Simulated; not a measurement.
Problem. Write an input for a single-point calculation of ThS with PBE (scalar-relativistic), a cutoff of 420 eV (density cutoff 4 times that), a Γ-centred 10×10×10 mesh and Gaussian smearing of 0.05 eV, without spin polarisation. Forces, stress and eigenvalues are wanted. The structure:
```
Th S
1.0
     0.0000000000    2.9148246038    2.9148246038
     2.9148246038    0.0000000000    2.9148246038
     2.9148246038    2.9148246038    0.0000000000
Th S
1 1
Direct
  0.5000000000 0.5000000000 0.5000000000
  0.0000000000 0.0000000000 0.0000000000
```

Solution. 
```yaml
crystal:
  lattice:
    - [0.0, 2.9148246038, 2.9148246038]
    - [2.9148246038, 0.0, 2.9148246038]
    - [2.9148246038, 2.9148246038, 0.0]
  atoms:
    - { symbol: Th, position: [0.5, 0.5, 0.5] }
    - { symbol: S, position: [0.0, 0.0, 0.0] }
basis:
  ecutwfc: 420
  ecutrho_ratio: 4
kpoints:
  mp_grid: { grid: [10, 10, 10] }
hamiltonian:
  xc: pbe
scf:
  occupations: { method: gaussian, width: 0.05 }
output:
  forces: true
  stress: true
  eigenvalues: true
```

Launched as:
```sh
dft run input.yaml --threads 2 --pin off --max-ram 2662MiB --backend cpu --events-out ev --progress --plain --runs-dir out
```

Run as written, it has 18 valence electrons, 941 plane waves at Γ, 48 symmetry operations and 47 irreducible k-points; it took 6 SCF iterations in all. 

The compound is reported in the structure type of the start.

The PBE single point behind this (2 atoms in its input) took 1.9 s of wall time on 2 threads (processor not recorded). The program was a development build.
